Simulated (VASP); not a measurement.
**MgSe in VASP 6.6.1, single-point calculation**

INCAR

```
LREAL = .TRUE.
ISMEAR = 2
ISIF = 2
EDIFF = 1E-7
LWAVE = .FALSE.
NBANDS = 11
GGA = PE
ENCUT = 520
NELM = 120
IBRION = -1
NSW = 0
LCHARG = .FALSE.
SIGMA = 0.005
LASPH = .TRUE.
PREC = Accurate
```

KPOINTS

```
KPOINTS created by Atomic Simulation Environment
0
Gamma
8 8 8
0 0 0
```

POSCAR

```
Mg Se
 1.0000000000000000
    -0.0000000000000000    2.9735414862069010    2.9735414862069010
     2.9735414862069010    0.0000000000000000    2.9735414862069010
     2.9735414862069010    2.9735414862069010    0.0000000000000000
 Mg  Se
   1   1
Cartesian
  0.0000000000000000  0.0000000000000000 -0.0000000000000000
  1.4867707431034505  1.4867707431034505  1.4867707431034505
```

The recommended PBE PAW datasets give the neutral cell 8 valence electrons.

Command

```
mpirun -np 1 vasp_std
```

OSZICAR

```
N       E                     dE             d eps       ncg     rms          rms(c)
DAV:   1     0.253004064240E+02    0.25300E+02   -0.33091E+03   646   0.576E+02
DAV:   2    -0.605363407340E+01   -0.31354E+02   -0.30260E+02   763   0.921E+01
DAV:   3    -0.785285498875E+01   -0.17992E+01   -0.17971E+01   766   0.254E+01
DAV:   4    -0.786495826794E+01   -0.12103E-01   -0.12101E-01   753   0.251E+00
DAV:   5    -0.786505731106E+01   -0.99043E-04   -0.99043E-04   797   0.218E-01    0.299E+00
DAV:   6    -0.754176665449E+01    0.32329E+00   -0.67944E-01   695   0.291E+00    0.182E+00
DAV:   7    -0.750728512492E+01    0.34482E-01   -0.25574E-01   734   0.193E+00    0.102E+00
DAV:   8    -0.751276157650E+01   -0.54765E-02   -0.14367E-02   722   0.625E-01    0.369E-01
DAV:   9    -0.751251289182E+01    0.24868E-03   -0.52138E-04   740   0.109E-01    0.194E-01
DAV:  10    -0.751262563419E+01   -0.11274E-03   -0.53946E-04   707   0.974E-02    0.277E-02
DAV:  11    -0.751263594836E+01   -0.10314E-04   -0.62659E-05   725   0.311E-02    0.282E-02
DAV:  12    -0.751263760695E+01   -0.16586E-05   -0.76658E-06   764   0.119E-02    0.260E-03
DAV:  13    -0.751263765309E+01   -0.46132E-07   -0.12484E-07   734   0.188E-03
   1 F= -.75126377E+01 E0= -.75126377E+01  d E =-.186640E-38
```

Standard output (part)

```
POSCAR found type information on POSCAR MgSe
 POSCAR found :  2 types and       2 ions
|     You have a (more or less) 'small supercell' and for smaller cells       |
|     it is recommended to use the reciprocal-space projection scheme!        |
|     The real-space optimization is not efficient for small cells and it     |
|     is also less accurate ...                                               |
|     Therefore, set LREAL=.FALSE. in the INCAR file.                         |
|     The real-space projection scheme for the treatment of the non-local     |
|     real-space optimization of all non-local projectors! BE WARNED that     |
|     a calculation using the real-space projection scheme together with      |
|     non-local projectors which were not real-space optimized (according     |
|     to the plane-wave cutoff used in this calculation) might give more      |
|     or less inaccurate results. I hope you know what you are doing.         |
 LDA part: xc-table for (Slater+PW92), standard interpolation
 POSCAR, INCAR and KPOINTS ok, starting setup
 WAVECAR not read
 entering main loop
```

From OUTCAR

```
k-points           NKPTS =     29   k-points in BZ     NKDIM =     29   number of bands    NBANDS=     11

   NELECT =       8.0000    total number of electrons

   dimension x,y,z NGX =    32 NGY =   32 NGZ =   32
   dimension x,y,z NGXF=    64 NGYF=   64 NGZF=   64

  energy-cutoff  :      520.00
  volume of cell :       52.58
      direct lattice vectors                 reciprocal lattice vectors
     0.000000000  2.973541486  2.973541486    -0.168149663  0.168149663  0.168149663
     2.973541486  0.000000000  2.973541486     0.168149663 -0.168149663  0.168149663
     2.973541486  2.973541486  0.000000000     0.168149663  0.168149663 -0.168149663

 k-points in reciprocal lattice and weights: KPOINTS created by Atomic Simulation Env
   0.00000000  0.00000000  0.00000000       0.002
   0.12500000  0.00000000  0.00000000       0.016
   0.25000000  0.00000000  0.00000000       0.016
   0.37500000  0.00000000  0.00000000       0.016
   0.50000000  0.00000000  0.00000000       0.008
   0.12500000  0.12500000  0.00000000       0.012
   0.25000000  0.12500000  0.00000000       0.047
   0.37500000  0.12500000  0.00000000       0.047
   ...

 E-fermi :   0.7153

 k-point     1 :       0.0000    0.0000    0.0000
  band No.  band energies     occupation
      1     -10.9320      2.00000
      2       0.6689      2.00000
      3       0.6689      2.00000
      4       0.6689      2.00000
      5       3.3086      0.00000
      6       7.7831      0.00000
      7       7.7831      0.00000
      8       7.7831      0.00000
      9      10.9559      0.00000
     10      10.9559      0.00000
     11      12.3354      0.00000

 k-point     2 :       0.1250    0.0000    0.0000
  band No.  band energies     occupation
      1     -10.8593      2.00000
      2      -0.1018      2.00000
      3       0.6086      2.00000
      4       0.6086      2.00000
      5       4.0460      0.00000
      6       7.6170      0.00000
      7       7.9576      0.00000
      8       7.9576      0.00000
      9      10.4192      0.00000
     10      10.4192      0.00000
     11      12.3525      0.00000

 k-point     3 :       0.2500    0.0000    0.0000
  band No.  band energies     occupation
      1     -10.6726      2.00000
      2      -1.3002      2.00000
      3       0.4737      2.00000
      4       0.4737      2.00000
      5       4.8444      0.00000
      6       7.8322      0.00000
      7       8.0426      0.00000
      8       8.0426      0.00000
      9      10.3994      0.00000
     10      10.3994      0.00000
     11      11.5480      0.00000

 k-point     4 :       0.3750    0.0000    0.0000
  band No.  band energies     occupation
      1     -10.4673      2.00000
      2      -2.1997      2.00000
      3       0.3511      2.00000
      4       0.3511      2.00000
      5       4.9393      0.00000
      6       7.7523      0.00000
      7       7.7523      0.00000
      8       8.5917      0.00000
      9      11.5483      0.00000
     10      11.6400      0.00000
     11      11.6400      0.00000

 k-point     5 :       0.5000    0.0000    0.0000
  band No.  band energies     occupation
      1     -10.3756      2.00000
      2      -2.5329      2.00000
      3       0.3034      2.00000
      4       0.3034      2.00000
      5       4.8927      0.00000
      6       7.6017      0.00000
      7       7.6017      0.00000
      8       8.8499      0.00000
      9      12.2404      0.00000
     10      13.4523      0.00000
     11      13.4523      0.00000

 ...

  Total        0.2116021      0.2116021      0.2116021      0.0000000      0.0000000      0.0000000
  in kB        6.4473113      6.4473113      6.4473113      0.0000000      0.0000000      0.0000000
  external PRESSURE =       6.4473113 kB  Pullay stress =       0.0000000 kB

 POSITION                                       TOTAL-FORCE (eV/Angst)
 -----------------------------------------------------------------------------------
      0.00000      0.00000      0.00000        -0.000000     -0.000000      0.000000
      1.48677      1.48677      1.48677         0.000000      0.000000     -0.000000
 -----------------------------------------------------------------------------------
    total drift:                               -0.000000     -0.000000     -0.000000

  FREE ENERGIE OF THE ION-ELECTRON SYSTEM (eV)
  ---------------------------------------------------
  free  energy   TOTEN  =        -7.5126376531 eV

  energy  without entropy=       -7.5126376531  energy(sigma->0) =       -7.51263765
```

It converged. Results: gap between bands v and c on the k mesh 2.64 eV; least direct gap on the k mesh 2.64 eV; pressure 0.6 GPa. Band v is the last that the valence electrons fill when counted band by band, and c is the next.

On sound settings PBE gives a gap of 2.64 eV on its mesh and a pressure of 1.1 GPa for the intended cell.

The run took about 16 s on one core of a shared host (Intel Xeon Platinum 8488C) and held 0.17 GiB at most.
